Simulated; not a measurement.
# Electron–phonon scattering in Re-Pt-Pt-Re stack of (111) layers

Aim: how strongly do electrons couple to phonons in Re-Pt-Pt-Re stack of (111) layers, and what resistivity does that give?

Method: DFT PBE, scalar-relativistic, plane waves, PAW; PAW set soft_1.

## (1) The starting structure

The cell holds 4 atoms: 2 Re and 2 Pt. Cell: a = 2.772 Å, b = 2.772 Å, c = 17.790 Å, α = 90.0°, β = 90.0°, γ = 120.0°. Vacuum lies along c.

## (2) Rough relaxation

Large forces or a large pressure at the start call for a first relaxation with loose thresholds.

input.yaml

```yaml
crystal:
  lattice:
    - [2.77186, 0.0, 0.0]
    - [-1.38593, 2.4005, 0.0]
    - [0.0, 0.0, 17.78964]
  atoms:
    - { symbol: Re, position: [0.0, 0.0, 0.30916872] }
    - { symbol: Pt, position: [0.33333333, 0.66666667, 0.43638957] }
    - { symbol: Pt, position: [0.66666667, 0.33333333, 0.56361043] }
    - { symbol: Re, position: [0.0, 0.0, 0.69083128] }
  periodic: [true, true, false]
kpoints:
  mp_grid: { grid: [9, 9, 1] }
hamiltonian:
  xc: pbe
  pseudopotentials: { kind: paw, paw: { folder: soft_1 } }
scf:
  occupations: { method: gaussian, width: 0.1 }
output:
  forces: true
  stress: true
  eigenvalues: true
relax:
  adjacent_minimum: "off"
  f_tol: 0.05
  max_steps: 80
  cell: { stress_2d_tol: 0.02 }
```

On the command line:

```sh
dft run input.yaml --threads 4 --pin off --max-ram 12288MiB --backend cpu --events-out ev --progress --plain --runs-dir out
```

Numbers of over 12 decimals in the logs are rounded to 6 here.

What it wrote:

```text
Warning: crystal.periodic: the lattice vector that does not repeat stood 0.000° off the slab's normal, 17.790 Å along it as the deck builds it. The run solves the slab on a vector along the normal, 37.379 Å long, with every atom where it was (on the deck's vector they left 11.00 Å outside them, and the widest stretch free of ions among them is 2.26 Å). A fractional position that the run reports is one of the run's ce [...]
The last accepted step is kept in <dir> (removed where the run ends without a failure and the disk answers)
crystal.periodic: the lattice vector that does not repeat stood 0.000° off the slab's normal, 17.790 Å along it as the deck builds it. The run solves the slab on a vector along the normal, 37.379 Å long, with every atom where it was (on the deck's vector they left 11.00 Å outside them, and the widest stretch free of ions among them is 2.26 Å). A fractional position that the run reports is one of the run's cell, which [...]
Engine: dft, aarch64-unknown-linux-gnu
Pseudopotentials: kind: paw
Pseudopotential: Re, paw, valence charge 15, recommended cutoff 420 eV (normal), soft_1/Re.paw
Pseudopotential: Pt, paw, valence charge 18, recommended cutoff 420 eV (normal), soft_1/Pt.paw
Functional definition: PBE
  parameter kappa = 0.804
  parameter beta = 0.066725
  exchange = pbe_x(kappa = kappa, mu = beta*pi^2/3)
  correlation = pbe_c(beta = beta)
Crystal: 4 atoms, lattice volume = 248.716 Å³
Basis set: ecut = 420 eV, 4889 PW (Γ), exchange–correlation on 40×40×500 points (8 copies of the dense FFT grid, shifted against one another)
Bands: 40, of which v1, the nominal top of the filled ones, is band 33 counted from 1 (32 counted from 0)
Symmetry: 12 space group operations
Space group: P-3m1 (ITA 164), of the structure as read, at distance tolerance 6.3e-5 Å
k-points: 12 of 81
Non-local potential: Re, projectors of the file, l = 0: 3, l = 1: 2, l = 2: 2, l = 3: 1
Non-local potential: Pt, projectors of the file, l = 0: 3, l = 1: 2, l = 2: 2, l = 3: 1
PAW form: soft (Blöchl's): semilocal exchange-correlation on the pseudo side does not see the compensation charge
PAW one-centre angular grid: Re, 590 points (default); XC on 64 Gauss nodes
PAW one-centre angular grid: Pt, 590 points (default); XC on 64 Gauss nodes
Initial density: superposition of atomic densities (neutral atoms: chi_scale 0, normalization atom)
Initial wavefunctions: pseudopotential atomic-orbital guess
Functional: x = pbe(κ = 0.804, μ = 0.219515), c = pbe(β = 0.066725)
SCF iter   1: F=—  HF=-46789.100901 eV  |F-HF|=—  |Δ(HF+E_count)|=         —  Δρ=7.71e-2  dr2=7.19e1  ethr=3.10e-3  ⟨swp⟩=15.2  Hψ=3629  notcnv=0
preconditioner: auto → LDOS  [metal: Δε(μ)=0.054 eV  Ē_g=5.597 eV  σ=0.100 eV  W_gap=0.30  n_scr=26 (ndim 8)  ℏωp=13.7 eV  f_vac=0.702  D(μ)=6.13/eV (n_scr^D=24)  β→1.0]
SCF iter   2: F=—  HF=-46786.394537 eV  |F-HF|=—  |Δ(HF+E_count)|=    2.71e0  Δρ=3.38e-2  dr2=4.85e0  ethr=3.10e-3  ⟨swp⟩=4.2  Hψ=1423  notcnv=0  defer=22
SCF iter   3: F=—  HF=-46785.694907 eV  |F-HF|=—  |Δ(HF+E_count)|=   7.00e-1  Δρ=1.99e-2  dr2=1.69e0  ethr=3.10e-3  ⟨swp⟩=4.1  Hψ=1437  notcnv=0  defer=16
SCF iter   4: F=—  HF=-46785.296400 eV  |F-HF|=—  |Δ(HF+E_count)|=   3.99e-1  Δρ=3.22e-3  dr2=3.94e-2  ethr=2.56e-3  ⟨swp⟩=3.5  Hψ=1105  notcnv=0  defer=14
SCF iter   5: F=—  HF=-46785.306781 eV  |F-HF|=—  |Δ(HF+E_count)|=   1.04e-2  Δρ=1.56e-3  dr2=6.21e-3  ethr=5.97e-5  ⟨swp⟩=3.2  Hψ=1173  notcnv=0  defer=14
SCF iter   6: F=—  HF=-46785.306323 eV  |F-HF|=—  |Δ(HF+E_count)|=   4.58e-4  Δρ=4.72e-4  dr2=2.58e-4  ethr=9.41e-6  ⟨swp⟩=4.0  Hψ=1110  notcnv=0  defer=14
SCF iter   7: F=—  HF=-46785.306560 eV  |F-HF|=—  |Δ(HF+E_count)|=   2.38e-4  Δρ=1.38e-4  dr2=4.27e-5  ethr=3.91e-7  ⟨swp⟩=3.3  Hψ=1110  notcnv=0  defer=14
SCF iter   8: F=—  HF=-46785.306486 eV  |F-HF|=—  |Δ(HF+E_count)|=   7.39e-5  Δρ=4.27e-5  dr2=2.29e-6  ethr=6.47e-8  ⟨swp⟩=3.8  Hψ=1089  notcnv=0  defer=14
iter 9 did not close the SCF: its close was put off until two iterations running show no level that it waits for move by more than its bar (scf_convergence_deferred on its scf_iter line)
SCF iter   9: F=-46785.306490 eV  HF=-46785.306490 eV  |F-HF|=2.75e-7  |Δ(HF+E_count)|=   3.60e-6  Δρ=7.24e-6  dr2=6.50e-8  ethr=1.52e-10  ⟨swp⟩=18.9  Hψ=3972  notcnv=0
iter 10 did not close the SCF: its close was put off until two iterations running show no level that it waits for move by more than its bar (scf_convergence_deferred on its scf_iter line)
SCF iter  10: F=-46785.306490 eV  HF=-46785.306490 eV  |F-HF|=2.03e-8  |Δ(HF+E_count)|=   2.71e-7  Δρ=1.86e-6  dr2=7.12e-9  ethr=9.84e-11  ⟨swp⟩=5.0  Hψ=2157  notcnv=0
SCF iter  11: F=-46785.306490 eV  HF=-46785.306490 eV  |F-HF|=6.32e-9  |Δ(HF+E_count)|=   1.75e-8  Δρ=5.80e-7  dr2=5.65e-10  ethr=1.08e-11  ⟨swp⟩=4.1  Hψ=1945  notcnv=0
SCF 1 converged in 11 iterations: F = -46785.306490 eV  dr2 = 5.65e-10
  greatest PAW one-centre occupation: 1.000 electrons in one spin orbital (limit 2), on the Pt atom at site 2 (counted from 0), in its partial waves of l = 0
relax step   1: F+E_penalty+E_count = -46785.30649019 eV  Δ(F+E_penalty+E_count) = +0.000e0 eV  max|allowed force component| = 1.747e0 eV/Å  Δτ_max = 0.0000 Å  P = -11.022 N/m  Ω = 248.716 Å³  fix = [c, alpha, beta]  reactions: c -0.000 N/m  (11 SCF iters, dr2 threshold 1.00e-7 eV, accepted)
Crystal: 4 atoms, lattice volume = 229.711 Å³
Basis set: ecut = 420 eV, 4595 PW (Γ), exchange–correlation on 40×40×500 points (8 copies of the dense FFT grid, shifted against one another)
Initial density: handed on by an earlier stage of this run
Initial wavefunctions: those handed on with the density
SCF iter   1: F=—  HF=-46785.135154 eV  |F-HF|=—  |Δ(HF+E_count)|=         —  Δρ=2.00e-2  dr2=4.27e0  ethr=3.10e-3  ⟨swp⟩=15.8  Hψ=3161  notcnv=0
preconditioner: auto → LDOS  [metal: Δε(μ)=0.058 eV  Ē_g=6.519 eV  σ=0.100 eV  W_gap=0.32  n_scr=26 (ndim 8)  ℏωp=14.3 eV  f_vac=0.704  D(μ)=4.11/eV (n_scr^D=20)  β→1.0]
SCF iter   2: F=—  HF=-46784.999336 eV  |F-HF|=—  |Δ(HF+E_count)|=   1.36e-1  Δρ=8.14e-3  dr2=1.33e-1  ethr=3.10e-3  ⟨swp⟩=3.2  Hψ=795  notcnv=0  defer=15
SCF iter   3: F=—  HF=-46784.969741 eV  |F-HF|=—  |Δ(HF+E_count)|=   2.96e-2  Δρ=3.17e-3  dr2=6.30e-2  ethr=2.02e-4  ⟨swp⟩=4.2  Hψ=1353  notcnv=0  defer=17
SCF iter   4: F=—  HF=-46784.956144 eV  |F-HF|=—  |Δ(HF+E_count)|=   1.36e-2  Δρ=9.41e-4  dr2=2.83e-3  ethr=9.55e-5  ⟨swp⟩=3.1  Hψ=991  notcnv=0  defer=18
SCF iter   5: F=—  HF=-46784.956041 eV  |F-HF|=—  |Δ(HF+E_count)|=   1.02e-4  Δρ=2.37e-4  dr2=1.59e-4  ethr=4.29e-6  ⟨swp⟩=3.6  Hψ=1107  notcnv=0  defer=18
[...]
preconditioner: auto → LDOS  [metal: Δε(μ)=0.093 eV  Ē_g=5.979 eV  σ=0.100 eV  W_gap=0.42  n_scr=26 (ndim 8)  ℏωp=13.9 eV  f_vac=0.704  D(μ)=3.09/eV (n_scr^D=18)  β→1.0]
SCF iter   2: F=—  HF=-46785.521493 eV  |F-HF|=—  |Δ(HF+E_count)|=   8.37e-2  Δρ=5.13e-3  dr2=1.34e-1  ethr=3.03e-3  ⟨swp⟩=2.7  Hψ=674  notcnv=0
SCF iter   3: F=—  HF=-46785.512224 eV  |F-HF|=—  |Δ(HF+E_count)|=   9.27e-3  Δρ=6.65e-4  dr2=1.07e-3  ethr=2.03e-4  ⟨swp⟩=3.4  Hψ=1059  notcnv=0  defer=14
SCF iter   4: F=—  HF=-46785.512628 eV  |F-HF|=—  |Δ(HF+E_count)|=   4.05e-4  Δρ=2.14e-4  dr2=2.81e-4  ethr=1.62e-6  ⟨swp⟩=4.6  Hψ=1336  notcnv=0  defer=14
SCF iter   5: F=—  HF=-46785.512591 eV  |F-HF|=—  |Δ(HF+E_count)|=   3.69e-5  Δρ=9.29e-5  dr2=5.87e-5  ethr=4.26e-7  ⟨swp⟩=3.6  Hψ=1004  notcnv=0  defer=14
SCF iter   6: F=—  HF=-46785.512615 eV  |F-HF|=—  |Δ(HF+E_count)|=   2.35e-5  Δρ=3.81e-5  dr2=1.05e-5  ethr=8.89e-8  ⟨swp⟩=3.0  Hψ=925  notcnv=0  defer=14
SCF iter   7: F=—  HF=-46785.512621 eV  |F-HF|=—  |Δ(HF+E_count)|=   5.86e-6  Δρ=7.38e-6  dr2=2.83e-7  ethr=1.60e-8  ⟨swp⟩=3.8  Hψ=1082  notcnv=0  defer=14
SCF iter   8: F=—  HF=-46785.512571 eV  |F-HF|=—  |Δ(HF+E_count)|=   4.96e-5  Δρ=2.43e-6  dr2=2.96e-8  ethr=4.29e-10  ⟨swp⟩=3.8  Hψ=1133  notcnv=0  defer=14
SCF iter   9: F=—  HF=-46785.512571 eV  |F-HF|=—  |Δ(HF+E_count)|=   1.27e-8  Δρ=6.03e-7  dr2=1.45e-9  ethr=4.49e-11  ⟨swp⟩=3.8  Hψ=1066  notcnv=0  defer=14
SCF iter  10: F=—  HF=-46785.512571 eV  |F-HF|=—  |Δ(HF+E_count)|=   5.20e-9  Δρ=1.29e-7  dr2=6.09e-11  ethr=2.20e-12  ⟨swp⟩=3.8  Hψ=1151  notcnv=0  defer=14
SCF iter  11: F=—  HF=-46785.512571 eV  |F-HF|=—  |Δ(HF+E_count)|=   1.24e-9  Δρ=2.12e-8  dr2=2.75e-12  ethr=1.00e-12  ⟨swp⟩=1.7  Hψ=580  notcnv=0  defer=14
SCF iter  12: F=-46785.512571 eV  HF=-46785.512571 eV  |F-HF|=1.16e-10  |Δ(HF+E_count)|=  3.64e-11  Δρ=1.82e-8  dr2=1.92e-12  ethr=1.00e-12  ⟨swp⟩=19.5  Hψ=3912  notcnv=0
SCF 3 converged in 12 iterations: F = -46785.512571 eV  dr2 = 1.92e-12
relax step   3: F+E_penalty+E_count = -46785.51257109 eV  Δ(F+E_penalty+E_count) = -2.061e-1 eV  max|allowed force component| = 3.017e-1 eV/Å  Δτ_max = 0.0861 Å  P = -4.460 N/m  Ω = 243.947 Å³  energy of the carried Pulay correction = +5.808e-4 eV  fix = [c, alpha, beta]  reactions: c -0.000 N/m  (12 SCF iters, accepted)
[...]
relax step   4: F+E_penalty+E_count = -46785.52686742 eV  Δ(F+E_penalty+E_count) = -1.430e-2 eV  max|allowed force component| = 5.708e-2 eV/Å  Δτ_max = 0.0179 Å  P = +0.678 N/m  Ω = 241.278 Å³  energy of the carried Pulay correction = +9.108e-4 eV  fix = [c, alpha, beta]  reactions: c +0.000 N/m  (6 SCF iters, dr2 threshold 4.00e-7 eV, accepted)
[...]
relax step   5: F+E_penalty+E_count = -46785.52768569 eV  Δ(F+E_penalty+E_count) = -8.183e-4 eV  max|allowed force component| = 9.988e-3 eV/Å  Δτ_max = 0.0084 Å  P = -0.011 N/m  Ω = 241.512 Å³  energy of the carried Pulay correction = +8.818e-4 eV  fix = [c, alpha, beta]  reactions: c -0.000 N/m  (5 SCF iters, dr2 threshold 4.00e-7 eV, accepted)
Initial wavefunctions: pseudopotential atomic-orbital guess (no wavefunctions were taken with the density)
iter 1 solved again at ethr=5.28e-8 eV; its pass at ethr=3.10e-3 eV (dr2=3.48e-5 eV) is discarded
SCF iter   1: F=—  HF=-46785.526754 eV  |F-HF|=—  |Δ(HF+E_count)|=         —  Δρ=4.51e-5  dr2=8.31e-7  ethr=5.28e-8  ⟨swp⟩=8.3  Hψ=6470  notcnv=0
preconditioner: auto → LDOS  [metal: Δε(μ)=0.098 eV  Ē_g=5.976 eV  σ=0.100 eV  W_gap=0.43  n_scr=26 (ndim 8)  ℏωp=13.9 eV  f_vac=0.704  D(μ)=3.16/eV (n_scr^D=18)  β→1.0]
SCF iter   2: F=—  HF=-46785.526712 eV  |F-HF|=—  |Δ(HF+E_count)|=   4.17e-5  Δρ=8.77e-6  dr2=1.17e-7  ethr=1.26e-9  ⟨swp⟩=3.8  Hψ=1213  notcnv=0
SCF iter   3: F=—  HF=-46785.526712 eV  |F-HF|=—  |Δ(HF+E_count)|=   2.08e-8  Δρ=3.56e-6  dr2=3.15e-8  ethr=1.77e-10  ⟨swp⟩=3.7  Hψ=1232  notcnv=0
SCF iter   4: F=—  HF=-46785.526712 eV  |F-HF|=—  |Δ(HF+E_count)|=  4.22e-10  Δρ=8.77e-7  dr2=1.80e-9  ethr=4.77e-11  ⟨swp⟩=3.4  Hψ=1051  notcnv=0
SCF iter   5: F=—  HF=-46785.526712 eV  |F-HF|=—  |Δ(HF+E_count)|=   1.69e-9  Δρ=2.05e-7  dr2=1.39e-10  ethr=2.73e-12  ⟨swp⟩=3.3  Hψ=1111  notcnv=0
SCF iter   6: F=—  HF=-46785.526712 eV  |F-HF|=—  |Δ(HF+E_count)|=  4.51e-10  Δρ=7.51e-8  dr2=1.39e-11  ethr=1.00e-12  ⟨swp⟩=3.5  Hψ=907  notcnv=0
SCF iter   7: F=-46785.526712 eV  HF=-46785.526712 eV  |F-HF|=6.55e-11  |Δ(HF+E_count)|=  1.31e-10  Δρ=2.15e-8  dr2=1.69e-12  ethr=1.00e-12  ⟨swp⟩=15.8  Hψ=3768  notcnv=0
SCF 6 converged in 7 iterations: F = -46785.526712 eV  dr2 = 1.69e-12
relax step   6: F+E_penalty+E_count = -46785.52671236 eV  Δ(F+E_penalty+E_count) = +9.733e-4 eV  max|allowed force component| = 9.798e-3 eV/Å  Δτ_max = 0.0000 Å  P = +0.003 N/m  Ω = 241.512 Å³  fix = [c, alpha, beta]  reactions: c +0.000 N/m  stress off target by 2.93e-3 N/m on what of the cell is left free  SCF on the basis re-selected at this cell (its energy is not comparable with the rows above)  (7 SCF iters)
basis re-selected at this cell: Δ(F+E_penalty+E_count) = +9.733e-4 eV, ΔP = +0.014 N/m vs the last step (what re-selecting the basis moved, of the pressure what is left beyond the Pulay correction that the steps carried, after the strain that the cell walked since its last selection, with what the two solves' SCF thresholds leave and, on support functions, any second-order correction that the steps lacked; it is no m [...]
SCF converged after 7 iterations
Free energy (F): -46785.526712 eV
Harris-Foulkes:  -46785.526712 eV  (|F-HF|=6.55e-11)
Internal energy: -46785.510891 eV  (E = F + TS)
E sigma→0 (E₀):  -46785.518802 eV
Entropy (-TS):   -0.015821 eV (-3.955 meV/atom)
Fermi energy:    -5.527510 eV
--- Per-component energies (eV) ---
  E_band       = -2349.687939
  E_kinetic    = 2231.768802
  E_local      = -398058.558155  (includes V_loc(G=0)·N_el)
  E_nonlocal   = 568.894737
  E_hartree    = 197482.324690
  E_xc         = -1174.308813
  E_vxc        = -1118.402617  (∫ρ·V_xc dr)
  E_paw        = -36376.807741  (= ΣΔE_a)
  E_vpaw       = -938.041797  (= ΣTr[D̂ρ^β])
  E_aug_tail   = 0.002333  (compensation charges beyond the density's cutoff)
  E_ewald      = 188541.173256
  E_smearing   = -0.015821  (= −TS)
  E_closure    = -0.000000  (closes the sum)
  Σ components = -46785.526712   (vs F -46785.526712, Δ=0.00e0)
--- Forces (eV/Å), atoms counted from 1 ---
  atom   1  Re    -0.00000000     0.00000000    -0.00741696
  atom   2  Pt     0.00000000    -0.00000000    -0.00979779
  atom   3  Pt     0.00000000     0.00000000     0.00979779
  atom   4  Re    -0.00000000    -0.00000000     0.00741696
  max |Σ_I F_I| component: 4.63e-18 eV/Å
--- 2D stress c σ (N/m, compression-positive) ---
        0.002927       0.000000      -0.000000
        0.000000       0.002927       0.000000
       -0.000000       0.000000       0.000000
  P = ½ c Tr σ = 0.0029 N/m
--- Band table (eV; the first three rows and the last of 12) ---
  k-point 0: bands = [... 29 lower, -7.6945, -7.6945, -6.3662, -6.3662, -6.2982, -6.2256, -6.2256, -5.5044, ... 3 higher]
  k-point 1: bands = [... 29 lower, -7.5684, -7.2937, -6.6498, -6.5942, -6.3321, -6.0620, -5.9300, -5.8122, ... 3 higher]
  k-point 2: bands = [... 29 lower, -7.4621, -7.4134, -7.3337, -6.8812, -6.1911, -5.0994, -4.9316, -4.8750, ... 3 higher]
  k-point 11: bands = [... 29 lower, -7.3388, -6.2077, -6.2077, -5.4630, -5.4630, -4.4710, -4.1809, -0.2769, ... 3 higher]
--- Relaxed structure (5 steps of the walk, 4 accepted, 1 SCFs on fresh bases) ---
  F+E_penalty+E_count = -46785.52671236 eV   max|allowed force component| = 9.798e-3 eV/Å   (the final SCF, on the basis selected at the relaxed cell)
  cell:  # Å, volume = 241.5117 Å³
    - [2.731419, 0.0, 0]
    - [-1.365709, 2.365478, 0]
    - [0, 0, 37.379279]
  atoms:
    - { symbol: Re, position: [-4.570220901118296e-19, 0, 0.146682] }
    - { symbol: Pt, position: [0.333333, 0.666667, 0.205127] }
    - { symbol: Pt, position: [0.666667, 0.333333, 0.270796] }
    - { symbol: Re, position: [4.5702209011182965e-19, 0, 0.329240] }
```

Elapsed: 13 s, on 4 threads of Arm Neoverse V2, shared host; peak memory 0.63 GiB.

Relaxation path:

| step | energy less that of the first step (eV) | largest force component (eV/Å) | volume (Å³) |
| --- | --- | --- | --- |
| 1 | 0.0000 | 1.7473 | 248.72 |
| 2 | 0.3505 | 2.6422 | 229.71 |
| 3 | -0.2061 | 0.3017 | 243.95 |
| 4 | -0.2204 | 0.0571 | 241.28 |
| 5 | -0.2212 | 0.0100 | 241.51 |
| 6* | -0.2202 | 0.0098 | 241.51 |

Relaxation steps marked * repeat the geometry before them on a plane-wave basis chosen anew for their cell, so energy and pressure can jump there. Relaxation step 2 was tried and not accepted.

Forces are held to the 12 operations that the run works with; a distortion that breaks them can't arise in this run.

| cell as run | before | after | change |
| --- | --- | --- | --- |
| a (Å) | 2.772 | 2.731 | -1.5 % |
| b (Å) | 2.772 | 2.731 | -1.5 % |

The atoms that moved most (Å, along periodic axes as changes of fractional coordinates times the final cell, across vacuum about the mean position):

| atom | dx | dy | dz | length |
| --- | --- | --- | --- | --- |
| Pt3 | 0.000 | 0.000 | 0.096 | 0.096 |
| Pt2 | 0.000 | 0.000 | -0.096 | 0.096 |
| Re1 | 0.000 | 0.000 | -0.017 | 0.017 |
| Re4 | 0.000 | 0.000 | 0.017 | 0.017 |

Final coordinates:

```xyz
4
Lattice="2.7314 0.0000 0.0000 -1.3657 2.3655 0.0000 0.0000 0.0000 37.3793" Properties=species:S:1:pos:R:3
Re    0.0000    0.0000    5.4829
Pt    0.0000    1.5770    7.6675
Pt    1.3657    0.7885   10.1222
Re    0.0000    0.0000   12.3068
```

Numbers from this step:

```yaml
metallic_on_mesh: yes
gap_on_the_k_mesh: 0 eV
```

The relaxation ends with a largest force component of 0.0098 eV/Å.

## (3) Relaxing cell and atoms

The structure is brought to rest under this functional.

input.yaml, the sections that differ from step 2:

```yaml
crystal:
  lattice:
    - [2.7314187733, 0.0, 0.0]
    - [-1.3657093866, 2.365478046, 0.0]
    - [0.0, 0.0, 37.3792790878]
  atoms:
    - { symbol: Re, position: [0.0, 0.0, 0.1466824634] }
    - { symbol: Pt, position: [0.3333333333, 0.6666666667, 0.2051266455] }
    - { symbol: Pt, position: [0.6666666667, 0.3333333333, 0.2707958558] }
    - { symbol: Re, position: [0.0, 0.0, 0.3292400379] }
  periodic: [true, true, false]
kpoints:
  mp_grid: { grid: [12, 12, 1] }
relax:
  adjacent_minimum: "off"
  f_tol: 0.005
  max_steps: 80
  cell: { stress_2d_tol: 0.02 }
# hamiltonian, scf, output: as in step 2
```

What it wrote:

```text
[the first part of the log is left out]
  E_vpaw       = -938.221458  (= ΣTr[D̂ρ^β])
  E_aug_tail   = 0.002319  (compensation charges beyond the density's cutoff)
  E_ewald      = 188973.423615
  E_smearing   = -0.023687  (= −TS)
  E_closure    = -0.000000  (closes the sum)
  Σ components = -46785.538464   (vs F -46785.538464, Δ=0.00e0)
--- Forces (eV/Å), atoms counted from 1 ---
  atom   1  Re     0.00000000    -0.00000000    -0.00010030
  atom   2  Pt    -0.00000000     0.00000000     0.00006396
[...]
P = ½ c Tr σ = 0.0020 N/m
--- Band table (eV; the first three rows and the last of 19) ---
[...]
--- Relaxed structure (5 steps of the walk, 5 accepted, 1 SCFs on fresh bases) ---
[...]
cell:  # Å, volume = 240.3413 Å³
    - [2.724792, -2.8797535630532334e-11, 0]
    - [-1.362396, 2.359739, 0]
    - [0, 0, 37.3792790878]
  atoms:
    - { symbol: Re, position: [0, -4.004880570322099e-19, 0.146127] }
    - { symbol: Pt, position: [0.333333, 0.666667, 0.204921] }
    - { symbol: Pt, position: [0.666667, 0.333333, 0.271001] }
    - { symbol: Re, position: [0, 4.004880570322098e-19, 0.329796] }
```

Wall time 16 s (4 threads); peak memory 0.68 GiB.

The steps of the relaxation:

| step | energy less that of the first step (eV) | largest force component (eV/Å) | volume (Å³) |
| --- | --- | --- | --- |
| 1 | 0.0000 | 0.0804 | 241.51 |
| 2 | -0.0007 | 0.0588 | 239.79 |
| 3 | -0.0025 | 0.0066 | 240.24 |
| 4 | -0.0025 | 0.0037 | 240.40 |
| 5 | -0.0025 | 0.0001 | 240.34 |
| 6 | -0.0023 | 0.0001 | 240.34 |

The log counts 1 steps on a newly chosen plane-wave basis, not all of them marked here; energy and pressure can jump at such steps.

| cell as run | before | after | change |
| --- | --- | --- | --- |
| a (Å) | 2.731 | 2.725 | -0.2 % |
| b (Å) | 2.731 | 2.725 | -0.2 % |

The atoms that moved most (Å, along periodic axes as changes of fractional coordinates times the final cell, across vacuum about the mean position):

| atom | dx | dy | dz | length |
| --- | --- | --- | --- | --- |
| Re1 | 0.000 | 0.000 | -0.021 | 0.021 |
| Re4 | 0.000 | 0.000 | 0.021 | 0.021 |
| Pt3 | 0.000 | 0.000 | 0.008 | 0.008 |
| Pt2 | 0.000 | 0.000 | -0.008 | 0.008 |

The relaxed structure:

```cif
data_structure
_symmetry_space_group_name_H-M 'P 1'
_symmetry_Int_Tables_number 1
_cell_length_a 2.7248
_cell_length_b 2.7248
_cell_length_c 37.3793
_cell_angle_alpha 90.000
_cell_angle_beta 90.000
_cell_angle_gamma 120.000
_cell_volume 240.34
loop_
_atom_site_label
_atom_site_type_symbol
_atom_site_fract_x
_atom_site_fract_y
_atom_site_fract_z
_atom_site_occupancy
Re1 Re 0.00000 0.00000 0.14613 1
Pt2 Pt 0.33333 0.66667 0.20492 1
Pt3 Pt 0.66667 0.33333 0.27100 1
Re4 Re 0.00000 0.00000 0.32980 1
```

The relaxation ends with a largest force component of 1.0e-4 eV/Å.

[end of part 1 of 4]

[Logs are printed without paths, hosts, clocks, repeated set-up lines and the standing remarks that a program may print on its own settings, such as how far it seeks lower states.]

[Hosts, paths, dates, database ids (printed as entryN), source tags and the programs' standing remarks are cut or masked in the printed files.]
